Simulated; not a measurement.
input.yaml

```yaml
crystal:
  lattice:
    - [0.0, 2.0856948521, 2.0856948521]
    - [2.0856948521, 0.0, 2.0856948521]
    - [2.0856948521, 2.0856948521, 0.0]
  atoms:
    - { symbol: As, position: [0.0, 0.0, 0.0] }
hamiltonian:
  xc: lda
  pseudopotentials:
    kind: paw
    paw:
      As: "pseudopotentials/As.paw"
basis:
  ecutwfc: 420
  fft_grid_basis: typed
kpoints:
  mp_grid: { grid: [21, 21, 21], shift: [0, 0, 0] }
magnetization:
  spin_polarized: false
scf:
  occupations: { method: fermi_dirac, width: 0.1 }
```

and its output:

```
Warning: the record states the generating functional pbe (its physics header spells it `PBE`), which answers neither for hamiltonian.xc's functional nor for the lda family's — results may be inconsistent (PPs are generated against a specific XC)
Engine: dft, aarch64-unknown-linux-gnu
Pseudopotentials: kind: paw
Pseudopotential: As, paw, valence charge 15, recommended cutoff 420 eV (normal) 
Functional definition: SPW92
  exchange = slater_x
  correlation = pw_c
Crystal: 1 atoms, lattice volume = 18.146 Å³
Basis set: ecut = 420 eV, 339 PW (Γ)
Bands: 12, of which v1, the nominal top of the filled ones, is band 8 counted from 1 (7 counted from 0)
Symmetry: 48 space group operations
Space group: Fm-3m (ITA 225), of the structure as read, at distance tolerance 2.6e-5 Å
k-points: 286 of 9261
Non-local potential: As, projectors of the file, l = 0: 2, l = 1: 2, l = 2: 3, l = 3: 1
PAW form: soft (Blöchl's): semilocal exchange-correlation on the pseudo side does not see the compensation charge
PAW frozen core: As, regenerated for the run's functional, and the local potential with it (the file was generated under x = pbe(κ = 0.804, μ = 0.2195149727645171), c = pbe(β = 0.06672455060314922))
PAW one-centre angular grid: As, 590 points (default); XC on 64 Gauss nodes
Initial density: superposition of atomic densities (neutral atoms: chi_scale 0, normalization atom), corrected by the library's trained network
Initial wavefunctions: pseudopotential atomic-orbital guess
Functional: x = slater, c = lda
SCF iter   1: F=—  HF=-4773.180091 eV  |F-HF|=—  |Δ(HF+E_count)|=         —  Δρ=5.52e-3  dr2=3.26e-3  ethr=1.77e-3  ⟨swp⟩=5.1  Hψ=20271  notcnv=0
SCF iter   2: F=—  HF=-4773.179025 eV  |F-HF|=—  |Δ(HF+E_count)|=   1.07e-3  Δρ=3.17e-3  dr2=1.25e-3  ethr=2.18e-5  ⟨swp⟩=1.0  Hψ=5730  notcnv=0
SCF iter   3: F=—  HF=-4773.178467 eV  |F-HF|=—  |Δ(HF+E_count)|=   5.59e-4  Δρ=2.16e-4  dr2=8.93e-6  ethr=8.31e-6  ⟨swp⟩=2.1  Hψ=4022  notcnv=0
SCF iter   4: F=—  HF=-4773.178461 eV  |F-HF|=—  |Δ(HF+E_count)|=   6.30e-6  Δρ=4.90e-5  dr2=4.52e-7  ethr=5.95e-8  ⟨swp⟩=2.0  Hψ=5466  notcnv=0
SCF iter   5: F=—  HF=-4773.178460 eV  |F-HF|=—  |Δ(HF+E_count)|=   2.79e-7  Δρ=1.58e-5  dr2=4.70e-8  ethr=3.01e-9  ⟨swp⟩=2.0  Hψ=5486  notcnv=0
SCF iter   6: F=-4773.178460 eV  HF=-4773.178460 eV  |F-HF|=5.90e-8  |Δ(HF+E_count)|=   1.50e-7  Δρ=6.19e-6  dr2=6.63e-9  ethr=3.14e-10  ⟨swp⟩=2.9  Hψ=7733  notcnv=0
SCF 1 converged in 6 iterations: F = -4773.178460 eV  dr2 = 6.63e-9
SCF converged after 6 iterations
Free energy (F): -4773.178460 eV
Harris-Foulkes:  -4773.178460 eV  (|F-HF|=5.90e-8)
Internal energy: -4773.161064 eV  (E = F + TS)
E sigma→0 (E₀):  -4773.169762 eV
Entropy (-TS):   -0.017396 eV (-17.396 meV/atom)
Fermi energy:    13.086532 eV
--- Per-component energies (eV) ---
  E_band       = -199.167064
  E_kinetic    = 103.430169
  E_local      = -1415.227739  (includes V_loc(G=0)·N_el)
  E_nonlocal   = -665.833010
  E_hartree    = 814.902090
  E_xc         = -79.585690
  E_vxc        = -80.282706  (∫ρ·V_xc dr)
  E_paw        = -1752.389918  (= ΣΔE_a)
  E_vpaw       = 228.946581  (= ΣTr[D̂ρ^β])
  E_aug_tail   = 0.000007  (compensation charges beyond the density's cutoff)
  E_ewald      = -1780.532203
  E_core_change = 2.075230  (= ΣΔE_core)
  E_smearing   = -0.017396  (= −TS)
  E_closure    = 0.000000  (closes the sum)
  Σ components = -4773.178460   (vs F -4773.178460, Δ=0.00e0)
```

Timing: the run behind this took 1.7 s of wall time on 2 threads of Arm Neoverse V1. The host was shared with other jobs. The program was a development build.
